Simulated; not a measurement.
Input

```yaml
crystal:
  lattice:
    - [2.8179524516, 0.0, 0.0]
    - [-1.4089762258, 2.4404184097, 0.0]
    - [0.0, 0.0, 9.8921038898]
  atoms:
    - { symbol: Ta, position: [0.0, 1.0, 1.0] }
    - { symbol: Ta, position: [0.0, 0.0, 0.5] }
    - { symbol: Ta, position: [0.3333333333, 0.6666666667, 0.25] }
    - { symbol: Ta, position: [0.6666666667, 0.3333333333, 0.75] }
hamiltonian:
  xc: lda
  pseudopotentials:
    kind: paw
    paw:
      Ta: "pseudopotentials/Ta.paw"
basis:
  ecutwfc: 420
  fft_grid_basis: typed
kpoints:
  mp_grid: { grid: [14, 14, 4], shift: [0, 0, 0] }
magnetization:
  spin_polarized: false
scf:
  occupations: { method: fermi_dirac, width: 0.1 }
  lower_state_search: "off"
output:
  stress: true
```

Terminal output

```
Warning: the record states the generating functional pbe (its physics header spells it `PBE`), which answers neither for hamiltonian.xc's functional nor for the lda family's — results may be inconsistent (PPs are generated against a specific XC)
Engine: dft, x86_64-unknown-linux-gnu
Pseudopotentials: kind: paw
Pseudopotential: Ta, paw, valence charge 13, recommended cutoff 420 eV (normal) 
Functional definition: SPW92
  exchange = slater_x
  correlation = pw_c
Crystal: 4 atoms, lattice volume = 68.028 Å³
Basis set: ecut = 420 eV, 1341 PW (Γ)
Bands: 32, of which v1, the nominal top of the filled ones, is band 26 counted from 1 (25 counted from 0)
Symmetry: 24 space group operations
Space group: P63/mmc (ITA 194), of the structure as read, at distance tolerance 4.1e-5 Å
k-points: 72 of 784
Non-local potential: Ta, projectors of the file, l = 0: 3, l = 1: 2, l = 2: 2, l = 3: 1
PAW form: soft (Blöchl's): semilocal exchange-correlation on the pseudo side does not see the compensation charge
PAW frozen core: Ta, regenerated for the run's functional, and the local potential with it (the file was generated under x = pbe(κ = 0.804, μ = 0.2195149727645171), c = pbe(β = 0.06672455060314922))
PAW one-centre angular grid: Ta, 590 points (default); XC on 64 Gauss nodes
Initial density: superposition of atomic densities (neutral atoms: chi_scale 0, normalization atom), corrected by the library's trained network
Initial wavefunctions: pseudopotential atomic-orbital guess
Functional: x = slater, c = lda
SCF iter   1: F=—  HF=-38729.279818 eV  |F-HF|=—  |Δ(HF+E_count)|=         —  Δρ=7.44e-3  dr2=5.19e-2  ethr=1.77e-3  ⟨swp⟩=4.4  Hψ=9009  notcnv=0
SCF iter   2: F=—  HF=-38729.271322 eV  |F-HF|=—  |Δ(HF+E_count)|=   8.50e-3  Δρ=4.23e-3  dr2=1.07e-2  ethr=9.97e-5  ⟨swp⟩=1.0  Hψ=2880  notcnv=0
SCF iter   3: F=—  HF=-38729.268242 eV  |F-HF|=—  |Δ(HF+E_count)|=   3.08e-3  Δρ=1.60e-3  dr2=2.50e-3  ethr=2.05e-5  ⟨swp⟩=2.3  Hψ=2885  notcnv=0
SCF iter   4: F=—  HF=-38729.267641 eV  |F-HF|=—  |Δ(HF+E_count)|=   6.01e-4  Δρ=1.96e-4  dr2=2.53e-5  ethr=4.82e-6  ⟨swp⟩=2.0  Hψ=2875  notcnv=0
SCF iter   5: F=—  HF=-38729.267635 eV  |F-HF|=—  |Δ(HF+E_count)|=   5.78e-6  Δρ=3.80e-5  dr2=8.42e-7  ethr=4.86e-8  ⟨swp⟩=2.1  Hψ=3019  notcnv=0
SCF iter   6: F=-38729.267635 eV  HF=-38729.267635 eV  |F-HF|=2.62e-9  |Δ(HF+E_count)|=   1.39e-7  Δρ=3.92e-6  dr2=6.47e-9  ethr=1.92e-10  ⟨swp⟩=4.6  Hψ=8033  notcnv=0
SCF 1 converged in 6 iterations: F = -38729.267635 eV  dr2 = 6.47e-9
SCF converged after 6 iterations
Free energy (F): -38729.267635 eV
Harris-Foulkes:  -38729.267635 eV  (|F-HF|=2.62e-9)
Internal energy: -38729.116756 eV  (E = F + TS)
E sigma→0 (E₀):  -38729.192196 eV
Entropy (-TS):   -0.150879 eV (-37.720 meV/atom)
Fermi energy:    19.945597 eV
--- Per-component energies (eV) ---
  E_band       = -362.382774
  E_kinetic    = 1476.068845
  E_local      = -2093.832308  (includes V_loc(G=0)·N_el)
  E_nonlocal   = 85.333246
  E_hartree    = 732.319590
  E_xc         = -870.801775
  E_vxc        = -820.690900  (∫ρ·V_xc dr)
  E_paw        = -32597.201295  (= ΣΔE_a)
  E_vpaw       = -473.902687  (= ΣTr[D̂ρ^β])
  E_aug_tail   = 0.000577  (compensation charges beyond the density's cutoff)
  E_ewald      = -5462.039247
  E_core_change = 1.035611  (= ΣΔE_core)
  E_smearing   = -0.150879  (= −TS)
  E_closure    = 0.000000  (closes the sum)
  Σ components = -38729.267635   (vs F -38729.267635, Δ=0.00e0)
--- Stress (GPa, compression-positive) ---
        9.114155       0.000000       0.000000
        0.000000       9.114155       0.000000
        0.000000       0.000000       9.181676
  P = ⅓ Tr σ = 9.1367 GPa (91.367 kbar)
```

Time and hardware: the run behind this (4 atoms in its input) took 1.9 s of wall time on 2 threads (processor not recorded). The program was a development build.
